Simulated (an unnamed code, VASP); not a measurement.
# One calculation of RbCl, two programs

Contents of INCAR:

```
ALGO = Fast
EDIFF = 1E-6
ENCUT = 520
GGA = PE
ISIF = 2
ISMEAR = 0
LASPH = True
LCHARG = True
LELF = True
LREAL = False
LVHAR = True
LWAVE = False
NBANDS = 15
NELM = 100
PREC = Accurate
SIGMA = 0.05
```

Contents of KPOINTS:

```
k-points
0
Gamma
  4 4 4
```

Contents of POSCAR:

```
RbCl
1.0
    0.0000000000      3.5897447470      3.5897447470
    3.5897447470      0.0000000000      3.5897447470
    3.5897447470      3.5897447470      0.0000000000
Rb Cl
1 1
Direct
    0.0000000000      0.0000000000      0.0000000000
    0.2500000000      0.2500000000      0.2500000000
```

Input for the unnamed code:

```yaml
crystal:
  lattice:
    - [0.0, 3.589744747, 3.589744747]
    - [3.589744747, 0.0, 3.589744747]
    - [3.589744747, 3.589744747, 0.0]
  atoms:
    - { symbol: Rb, position: [0.0, 0.0, 0.0] }
    - { symbol: Cl, position: [0.25, 0.25, 0.25] }
basis:
  ecutwfc: 420
kpoints:
  mp_grid: { grid: [4, 4, 4] }
hamiltonian:
  xc: pbe
scf:
  occupations: { method: gaussian, width: 0.05 }
output:
  forces: true
  stress: true
  eigenvalues: true
```

Measurements of this composition are mostly on another form, of space group No. 225.

Alike in both runs: task single point; functional PBE; k mesh 4 × 4 × 4; occupations gaussian, width 0.05 eV; no spin polarisation.

|  | VASP | unnamed code |
| --- | --- | --- |
| version | VASP 6.6.1 | unnamed code |
| potentials or method | VASP PAW PBE potentials, release 64 (Rb_sv, Cl) | scalar-relativistic, plane waves, PAW |
| plane-wave cutoff (eV) | 520 | 420 |
| valence electrons in the cell | 16 | 16 |

|  | VASP | unnamed code | unnamed code less VASP |
| --- | --- | --- | --- |
| gap on the k mesh at the Fermi level (eV) | 4.62 | 4.62 | 0.000 |
| least direct gap on the mesh (eV) | 4.80 | 4.80 | 0.000 |
| pressure (GPa) | 1.2 | 1.2 | -0.02 |

With one functional, cell and mesh, what is left measures potentials, basis and numerics.

A k mesh can miss the band edges. Expect the measured gap to be larger: semilocal functionals such as PBE lack the derivative discontinuity.

Run times:

- unnamed code: 2.1 s of wall time on 1 thread of an Arm Neoverse N1, started by `dft run input.yaml --threads 1 --pin off --max-ram 1228MiB --backend cpu --events-out ev --progress --plain --runs-dir out`.

Each time is that of a single run on a shared host, so it is rough. A run may also have computed things that aren't shown. The unnamed code was a development build. These times show the scale of the cost.
